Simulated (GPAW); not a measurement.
TiAs in GPAW: convergence with k mesh

The system is TiAs.

```
Ti As
1.0
     1.82687   -2.42817    0.00000
     1.82687    2.42817    0.00000
     0.00000    0.00000    3.54223
Ti As
1 1
Direct
  0.00000 0.00000 0.00000
  0.50000 0.50000 0.50000
```

The cell was built by a generator and needn't be a form met in nature.

| Item | Value |
| --- | --- |
| Program | GPAW 26.7.0 |
| Task | convergence study |
| Functional | PBE |
| Potentials or basis | GPAW PAW data sets (gpaw-data 1.2.1) |
| Cutoff | 600 eV |
| Basis | pw |
| k mesh | 2 × 2 × 2 |
| Occupations | fermi-dirac, width 0.05 eV |
| Spin | no spin polarisation |

These are the settings of the first run; the series varies k mesh, with any setting tied to it.

Hardware: 1 thread of Arm Neoverse N1, with other jobs on the host.

Task: The values tried are 2 × 2 × 2, 3 × 3 × 3, 4 × 4 × 3, 5 × 5 × 4, 6 × 6 × 5, 7 × 7 × 6, 8 × 8 × 7, 10 × 10 × 8, 12 × 12 × 10, loosest first. From which on does the pressure stay within 0.1 GPa of the tightest run that finished?

Result: From 7 × 7 × 6 on.

| k mesh | energy less the tightest run, at zero smearing (meV/atom) | pressure (GPa) | SCF cycles | CPU time (s) | peak memory (GiB) |
| --- | --- | --- | --- | --- | --- |
| 2 × 2 × 2 | 146.27 | 2.82 | 10 | 6.7 | 0.13 |
| 3 × 3 × 3 | -65.28 | 5.46 | 10 | 7.7 | 0.13 |
| 4 × 4 × 3 | -33.38 | 6.35 | 10 | 11 | 0.14 |
| 5 × 5 × 4 | -25.52 | 6.66 | 10 | 19 | 0.14 |
| 6 × 6 × 5 | -2.86 | 6.97 | 10 | 26 | 0.15 |
| 7 × 7 × 6 | -9.63 | 6.71 | 10 | 42 | 0.16 |
| 8 × 8 × 7 | -6.04 | 6.66 | 10 | 53 | 0.17 |
| 10 × 10 × 8 | -1.13 | 6.64 | 10 | 94 | 0.21 |
| 12 × 12 × 10 | 0.00 | 6.63 | 10 | 160 | 0.28 |

Not settled before the last step: the energy (to 1 meV/atom). Meshes of other sizes hit other points, so gaps and Fermi surfaces needn't settle smoothly. The tightest run that finished is the yardstick and may itself not be fully converged.
